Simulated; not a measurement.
Method: DFT PBE, scalar-relativistic, plane waves, PAW. All cells share a 420 eV cutoff and Γ-centred k meshes spaced at most about 0.3 Å⁻¹ (2π included). No spin polarisation.

Each guess is relaxed in cell and atoms at zero pressure, on a coarse mesh first where it starts far from rest and then on a converged one. The steps can't lower the symmetry of the start, but it can rise. Energies are static (0 K, no zero-point motion).

Two unrelaxed guesses for AlB2P3:

Guess 1.

Space group I-4m2 (No. 119). a = 3.503 Å, b = 3.503 Å, c = 14.860 Å, α = 90.00°, β = 90.00°, γ = 90.00°
```json
{"atom": "Al", "site": "2b", "symmetry": "-4m2", "x": "0.5000", "y": "0.5000", "z": "0.0000"}
{"atom": "B", "site": "4e", "symmetry": "2mm.", "x": "0.5000", "y": "0.5000", "z": "0.3333"}
{"atom": "P", "site": "4f", "symmetry": "2mm.", "x": "0.0000", "y": "0.5000", "z": "0.0833"}
{"atom": "P", "site": "2d", "symmetry": "-4m2", "x": "0.5000", "y": "0.0000", "z": "0.2500"}
```

Guess 2.

Space group P6_3mc (No. 186). a = 3.484 Å, b = 3.484 Å, c = 17.342 Å, α = 90.00°, β = 90.00°, γ = 120.00°
```csv
atom,site,symmetry,x,y,z
Al,2b,3m.,0.6667,0.3333,0.5001
B,2b,3m.,0.6667,0.3333,0.1668
B,2b,3m.,0.6667,0.3333,0.8335
P,2b,3m.,0.6667,0.3333,0.2915
P,2b,3m.,0.6667,0.3333,0.6249
P,2b,3m.,0.6667,0.3333,0.9582
```

Question: Where do they end, and which end is lower?

Answer: Guess 1 ends lower, by 55 meV/atom. Guess 1: I-4m2 at 15.2 Å³/atom → I-4m2 at 14.5 Å³/atom; Guess 2: P6_3mc at 15.2 Å³/atom → P6_3mc at 14.5 Å³/atom. Counting P atoms around Al and B (those within 1.25 times the shortest such distance or 1.15 times the sum of covalent radii), the end of guess 1 and the end of guess 2 both have Al 4, B 4. End of guess 1. Conventional cell: a = 3.394 Å, c = 15.087 Å. Al has 4 P at 2.31 Å; around B lie 4 P at 2.02–2.03 Å; P on a site of symmetry 2mm is surrounded by 2 B at 2.02 Å and 2 Al at 2.31 Å; 1 more site not described. End of guess 2. Conventional cell: a = 3.397 Å, c = 17.448 Å. Al has 3 P at 2.24 Å and 1 P at 2.39 Å; B on its first site is surrounded by 4 P at 2.00–2.06 Å; around P on its first site lie 4 B at 2.00–2.06 Å; 3 more sites not described.

Ends held by symmetry can be saddle points.
